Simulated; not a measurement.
This trial cell of Mg3ZrN was written down by chemical analogy (P3m1, No. 156). Its size is a guess.

```
Mg Zr N
1.0
     3.20000    0.00000    0.00000
    -1.60000    2.77128    0.00000
     0.00000    0.00000    9.30000
Mg Zr N
3 1 1
Cartesian
  0.0000 1.8475 2.5110
  0.0000 1.8475 7.0680
  0.0000 0.0000 4.8360
  0.0000 0.0000 0.0000
  1.6000 0.9238 1.2090
```

Level of theory: DFT PBE, scalar-relativistic, plane waves, PAW. Cutoff 420 eV, Gaussian smearing, Γ-centred meshes. Cell and atoms relax first on a coarse mesh, the cell is then made exact in the group found at 0.06 to 0.08 Å, and last on a converged mesh; the steps can't lower the symmetry of their start. No spin polarisation.

A guess keeps its type if space group and coordination stay and the shape of the cell changes little (axis ratios within about 15 %, angles within 6°); the volume may change.

Question: Does it keep its structure type, or change into something else?

Answer: It keeps its type. The symmetry stays P3m1 (No. 156). The volume per atom grows by 13.5 %, from 16.5 to 18.7 Å³. The shortest distance goes from 2.21 Å (Zr–N) to 2.22 Å (Zr–N). The ratio c/a of the conventional cell changes by a factor of 1.08. Counting neighbours within 15 % of an atom's shortest distance, the start has Mg 3/12, N 6, Zr 3 and the end Mg 3/12, N 6, Zr 3.

The zero of energy is the elements' standard structures at the same level (N₂ as a molecule); no fitted shifts are applied.

Question: At what energy does it end?

Answer: −0.45 eV/atom.

The last run used a 12×12×4 mesh (in the run's order of axes) for its 5-atom cell and Gaussian smearing of 0.10 eV. A structure relaxed within its symmetry needn't be a true minimum. Another cell of the same search, in P4/nmm, lies 157 meV/atom lower, so this cell isn't the stable form at this level.

In counts of neighbours, a slash parts the counts of unlike sites.

Wall times, where recorded: PBE single point (5 atoms), 13 s; PBE cell relaxation (3 runs, 5 to 10 atoms), 26 s to 3.5 min each. They ran on one thread of Intel Xeon at 2.7 GHz. Launch command: `dft run input.yaml --threads 1 --pin off --max-ram 2560MiB --backend cpu --events-out ev --progress --plain --runs-dir out`. This isn't a like-for-like benchmark. The hosts were shared, and the program was a development build.
